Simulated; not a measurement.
Method: DFT PBE, scalar-relativistic, plane waves, PAW. All cells share a 420 eV cutoff and Γ-centred k meshes spaced at most about 0.3 Å⁻¹ (about 0.25 or finer for metals, 2π included). No spin polarisation.

Each guess is relaxed in cell and atoms at zero pressure, on a coarse mesh first where it starts far from rest and then on a converged one. The steps can't lower the symmetry of the start, but it can rise. Energies are static (0 K, no zero-point motion).

Two unrelaxed guesses for IrRu2:

A.

```xyz
6
Lattice="2.6817 0.0000 0.0000 -1.3409 2.3224 0.0000 0.0000 0.0000 13.1523" Properties=species:S:1:pos:R:3 pbc="T T T"
Ru    0.0000    1.5483    1.0960
Ru    0.0000    1.5483    5.4802
Ru    1.3409    0.7741    7.6721
Ru    1.3409    0.7741   12.0563
Ir    0.0000    1.5483    9.8642
Ir    1.3409    0.7741    3.2881
```

B.

```xyz
3
Lattice="2.6827 0.0000 0.0000 -1.3414 2.3233 0.0000 0.0000 0.0000 6.5713" Properties=species:S:1:pos:R:3 pbc="T T T"
Ru    0.0000    1.5489    4.3809
Ru    1.3414    0.7744    2.1904
Ir    0.0000    0.0000    0.0000
```

Question: Which guess leads to the lower structure, and by how much?

Answer: A ends lower, by 59 meV/atom. A: P6_3/mmc at 13.7 Å³/atom → P6_3/mmc at 14.0 Å³/atom; B: P-3m1 at 13.7 Å³/atom → P-3m1 at 14.0 Å³/atom. Counting all near atoms (those within 1.25 times the shortest distance at each site), the end of A and the end of B both have Ru 12, Ir 12. End of A. Conventional cell: a = 2.732 Å, c = 12.997 Å. Ru is surrounded by 9 Ru at 2.63–2.73 Å and 3 Ir at 2.71 Å; Ir is surrounded by 6 Ru at 2.71 Å and 6 Ir at 2.73 Å. End of B. Conventional cell: a = 2.706 Å, c = 6.642 Å. Ru has 9 Ru at 2.66–2.71 Å and 3 Ir at 2.74 Å; Ir is surrounded by 6 Ir at 2.71 Å and 6 Ru at 2.74 Å.

Ends held by symmetry can be saddle points. Spin–orbit coupling, which can matter for Ir, is left out.
